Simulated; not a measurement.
**BeF₂: from a guess to a relaxed structure**

Level of theory: DFT PBE, scalar-relativistic, plane waves, PAW. Cutoff 420 eV, Gaussian smearing, Γ-centred meshes. Cell and atoms relax first on a coarse mesh and then on a converged one. In between, the cell is made exact in the group found at 0.06 Å. The steps can't lower the symmetry of their start. No spin polarisation.

The guess for BeF₂ was made by a generator: 4-connected net, bridging atoms on its edges (P6_3/mmc, No. 194). Lengths were set from tabulated atomic sizes, so they are only a guess.

```
Be F
1.0
     4.68448    0.00000    0.00000
    -2.34224    4.05688    0.00000
     0.00000    0.00000    7.59321
Be F
4 8
Direct
  0.66667 0.33333 0.06134
  0.33333 0.66667 0.56134
  0.66667 0.33333 0.43866
  0.33333 0.66667 0.93866
  0.66667 0.33333 0.25000
  0.50000 0.00000 0.00000
  0.50000 0.50000 0.00000
  0.00000 0.50000 0.00000
  0.00000 0.50000 0.50000
  0.50000 0.50000 0.50000
  0.50000 0.00000 0.50000
  0.33333 0.66667 0.75000
```

Formation energies are uncorrected and refer to the elements' standard structures at the same level (F₂ as a molecule).

Problem. Describe the relaxed structure.

Solution. The symmetry stays P6_3/mmc (No. 194). The volume per atom grows by 29.3 %, from 12.0 to 15.6 Å³. The shortest distance goes from 1.43 Å (Be–F) to 1.56 Å (Be–F). The energy falls by about 0.26 eV/atom (the start's value is from the coarse mesh). Conventional cell: a = 5.091 Å, c = 8.314 Å. Be is surrounded by 4 F at 1.56 Å; F on a site of symmetry -6m2 is surrounded by 2 Be at 1.56 Å; F on a site of symmetry 2/m has 2 Be at 1.56 Å.

Space group P6_3/mmc (No. 194). a = 5.091 Å, b = 5.091 Å, c = 8.314 Å, α = 90.00°, β = 90.00°, γ = 120.00°
| atom | site | symmetry | x | y | z |
| --- | --- | --- | --- | --- | --- |
| Be | 4f | 3m. | 0.6667 | 0.3333 | 0.0625 |
| F | 2d | -6m2 | 0.6667 | 0.3333 | 0.2500 |
| F | 6g | .2/m. | 0.5000 | 0.0000 | 0.0000 |

Problem. Give its energy and gap.

Solution. The formation energy is −3.248 eV/atom and the gap on the 6×6×4 mesh of the 12-atom cell is 7.73 eV.

Whether it is stable depends on the other phases of the system, which aren't compared here.

The last run used Gaussian smearing of 0.02 eV. Kohn–Sham gaps at this level usually fall short of measured ones. Symmetry constrained the relaxation, so the result can be a saddle point. In all, the 3 runs took 110 s on 1 thread of Arm Neoverse V1, with other jobs on the host.
